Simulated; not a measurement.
A decomposition energy, worked out: TiW3C4

Method: DFT PBE, scalar-relativistic, plane waves, PAW. Settings: cutoff 420 eV, Γ-centred meshes spaced at most about 0.3 Å⁻¹, and about 0.25 Å⁻¹ or finer for metals (2π included), Gaussian smearing. No spin polarisation.

Formation energies are uncorrected and refer to the elements' standard structures at the same level.

Temperature and zero-point effects are left out. These runs have no spin–orbit coupling, which can matter for W. The reference form of C is held partly by dispersion forces, which this level lacks.

A trial structure of TiW3C4 (reached from: Ti and W ordered on rock salt sites; relaxed: space group P4/mmm (No. 123), a = 3.090 Å, c = 8.695 Å) has a formation energy of -0.062 eV/atom. At its composition the lowest mixture among the elements and 8 reference phases computed alike (others may be missing) consists of these:

| phase | source | ΔE_f (eV/atom) |
| --- | --- | --- |
| TiC (Fm-3m) | textbook type | -0.831 |
| WC (P-6m2) | Materials Project | -0.145 |

Q: Write the balanced decomposition and find its energy per atom, per formula unit and per mole of formula units.

A: Balancing Ti, W and C gives TiW3C4 → TiC + 3 WC. The left side holds 8 atoms, and the products take 2/8 (TiC) and 6/8 (WC) of them. The mixture therefore lies at 2/8 × (-0.831) + 6/8 × (-0.145) = -0.317 eV/atom. The reaction energy is -0.317 − (-0.062) = -0.255 eV/atom. Times 8 atoms that is -2.040 eV per TiW3C4, and times 96.485 it is -197 kJ per mole of TiW3C4. Decomposition is downhill, so the trial structure is unstable against this mixture.
